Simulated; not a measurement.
An input:

```yaml
crystal:
  lattice:
    - [5.2506742606, 0.0, 0.0]
    - [-2.6253371303, 4.5472172966, 0.0]
    - [0.0, 0.0, 17.2206687476]
  atoms:
    - { symbol: Cs, position: [1.0, 1.0, 1.0] }
    - { symbol: Cs, position: [1.0, 1.0, 0.5] }
    - { symbol: Cs, position: [0.3333333333, 0.6666666667, 0.25] }
    - { symbol: Cs, position: [0.6666666667, 0.3333333333, 0.75] }
hamiltonian:
  xc: pbe
  pseudopotentials:
    kind: paw
    paw:
      Cs: "pseudopotentials/Cs.paw"
basis:
  ecutwfc: 420
  fft_grid_basis: typed
kpoints:
  mp_grid: { grid: [8, 8, 2], shift: [0, 0, 0] }
magnetization:
  spin_polarized: false
scf:
  occupations: { method: fermi_dirac, width: 0.1 }
  lower_state_search: "off"
output:
  stress: true
```

Output

```
Engine: dft, x86_64-unknown-linux-gnu
Pseudopotentials: kind: paw
Pseudopotential: Cs, paw, valence charge 9, recommended cutoff 420 eV (normal) 
Functional definition: PBE
  parameter kappa = 0.804
  parameter beta = 0.06672455060314922
  exchange = pbe_x(kappa = kappa, mu = beta*pi^2/3)
  correlation = pbe_c(beta = beta)
Crystal: 4 atoms, lattice volume = 411.160 Å³
Basis set: ecut = 420 eV, 8043 PW (Γ)
Bands: 22, of which v1, the nominal top of the filled ones, is band 18 counted from 1 (17 counted from 0)
Symmetry: 24 space group operations
Space group: P63/mmc (ITA 194), of the structure as read, at distance tolerance 7.4e-5 Å
k-points: 20 of 128
Non-local potential: Cs, projectors of the file, l = 0: 3, l = 1: 2, l = 2: 2, l = 3: 2
PAW form: soft (Blöchl's): semilocal exchange-correlation on the pseudo side does not see the compensation charge
PAW one-centre angular grid: Cs, 194 points (default); XC on 64 Gauss nodes
Initial density: superposition of atomic densities (neutral atoms: chi_scale 0, normalization atom), corrected by the library's trained network
Initial wavefunctions: pseudopotential atomic-orbital guess
Functional: x = pbe(κ = 0.804, μ = 0.2195149727645171), c = pbe(β = 0.06672455060314922)
SCF iter   1: F=—  HF=-22683.085343 eV  |F-HF|=—  |Δ(HF+E_count)|=         —  Δρ=2.76e-4  dr2=4.45e-4  ethr=1.77e-3  ⟨swp⟩=6.6  Hψ=2139  notcnv=0
SCF iter   2: F=—  HF=-22683.085446 eV  |F-HF|=—  |Δ(HF+E_count)|=   1.04e-4  Δρ=1.37e-4  dr2=1.44e-4  ethr=1.24e-6  ⟨swp⟩=4.2  Hψ=1476  notcnv=0
SCF iter   3: F=—  HF=-22683.085555 eV  |F-HF|=—  |Δ(HF+E_count)|=   1.08e-4  Δρ=5.11e-5  dr2=3.47e-5  ethr=4.00e-7  ⟨swp⟩=2.9  Hψ=894  notcnv=0
SCF iter   4: F=—  HF=-22683.085618 eV  |F-HF|=—  |Δ(HF+E_count)|=   6.34e-5  Δρ=2.57e-5  dr2=8.65e-6  ethr=9.64e-8  ⟨swp⟩=1.9  Hψ=509  notcnv=0
SCF iter   5: F=—  HF=-22683.085620 eV  |F-HF|=—  |Δ(HF+E_count)|=   2.34e-6  Δρ=8.67e-6  dr2=1.03e-6  ethr=2.40e-8  ⟨swp⟩=2.9  Hψ=868  notcnv=0
SCF iter   6: F=—  HF=-22683.085621 eV  |F-HF|=—  |Δ(HF+E_count)|=   3.50e-7  Δρ=5.44e-6  dr2=3.25e-7  ethr=2.85e-9  ⟨swp⟩=1.9  Hψ=522  notcnv=0
SCF iter   7: F=-22683.085621 eV  HF=-22683.085621 eV  |F-HF|=1.52e-8  |Δ(HF+E_count)|=   5.68e-9  Δρ=3.20e-6  dr2=9.16e-8  ethr=2.78e-10  ⟨swp⟩=3.4  Hψ=1752  notcnv=0
SCF 1 converged in 7 iterations: F = -22683.085621 eV  dr2 = 9.16e-8
SCF converged after 7 iterations
Free energy (F): -22683.085621 eV
Harris-Foulkes:  -22683.085621 eV  (|F-HF|=1.52e-8)
Internal energy: -22682.916814 eV  (E = F + TS)
E sigma→0 (E₀):  -22683.001217 eV
Entropy (-TS):   -0.168807 eV (-42.202 meV/atom)
Fermi energy:    2.727881 eV
--- Per-component energies (eV) ---
  E_band       = -348.441581
  E_kinetic    = 564.125930
  E_local      = -1489.870914  (includes V_loc(G=0)·N_el)
  E_nonlocal   = 121.092525
  E_hartree    = 519.333843
  E_xc         = -692.183993
  E_vxc        = -499.087720  (∫ρ·V_xc dr)
  E_paw        = -20267.122670  (= ΣΔE_a)
  E_vpaw       = -83.372947  (= ΣTr[D̂ρ^β])
  E_aug_tail   = -0.000005  (compensation charges beyond the density's cutoff)
  E_ewald      = -1438.291530
  E_smearing   = -0.168807  (= −TS)
  E_closure    = -0.000000  (closes the sum)
  Σ components = -22683.085621   (vs F -22683.085621, Δ=0.00e0)
--- Stress (GPa, compression-positive) ---
        0.333137       0.000000       0.000000
        0.000000       0.333137       0.000000
        0.000000       0.000000       0.303974
  P = ⅓ Tr σ = 0.3234 GPa (3.234 kbar)
```

Command:

```sh
dft run input.yaml --threads 1 --pin off --max-ram 3584MiB --backend cpu --events-out ev --progress --plain --runs-dir out
```

On 1 thread of Intel(R) Xeon(R) Platinum 8259CL CPU @ 2.50GHz (Skylake/Cascade Lake) (shared host) this took about 25 s of wall time and 21 s of CPU time.
